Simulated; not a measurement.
The elements of this relaxed trial sheet are hidden behind letters. Only a and b repeat, and vacuum parts the sheet from its images along c.

```
lattice vectors (Å)
   4.1007    0.0000    0.0000
   0.0000    4.1007    0.0000
   0.0000    0.0000   28.8311
fractional positions
X 0.0000 0.0000 0.2727
Z 0.0000 0.0000 0.3448
Q 0.5000 0.0000 0.2442
Q 0.0000 0.5000 0.2442
```

Theory: DFT PBE, scalar-relativistic, plane waves, PAW. The final run on the 4-atom cell used 420 eV, a Γ-centred 12×12×1 mesh, 0.10 eV smearing and no spin polarisation.

- Layer group: p4mm (No. 55)
- In-plane cell: a = 4.101 Å, b = 4.101 Å, γ = 90.0°
- Area per atom: 4.20 Å²
- Thickness between the outermost nuclei: 2.90 Å
- Energy over the elements: −0.62 eV/atom
- Gap on the 12×12×1 mesh of the 4-atom cell: 0 eV (a metal)

Energies are uncorrected and count from the elements' standard states at the same level.

Question: X is a p-block element of period 6, Z is a p-block element of period 2 and Q is a p-block element of period 2. Which elements are they?

Answer: X = Tl, Z = O, Q = F, so the formula is TlOF2. Tl at height 0.82 Å has 1 O at 2.08 Å and 4 F at 2.21 Å; O at height 2.90 Å has 1 Tl at 2.08 Å; F at height 0.00 Å has 2 Tl at 2.21 Å. Other elements may fit the hints; this set was computed.

Spin–orbit coupling, which can matter for Tl, is left out. An odd number of electrons in the primitive cell allows no gap without spin; a larger cell or a magnetic state could open one. The cell is a metal run without spin; a magnetic state may lie lower. A structure relaxed within its symmetry needn't be a true minimum.

Wall-clock times with 4 atoms in the input, where recorded: PBE single point, 7.6 s; PBE cell relaxation (2 runs), 51 s to 3.7 min each. They ran on one thread of Arm Neoverse V1. Launch command: `dft run input.yaml --threads 1 --pin off --max-ram 2048MiB --backend cpu --events-out ev --progress --plain --runs-dir out`. Each time covers all that its run computed. The hosts were shared, so the times are rough. The program was a development build.
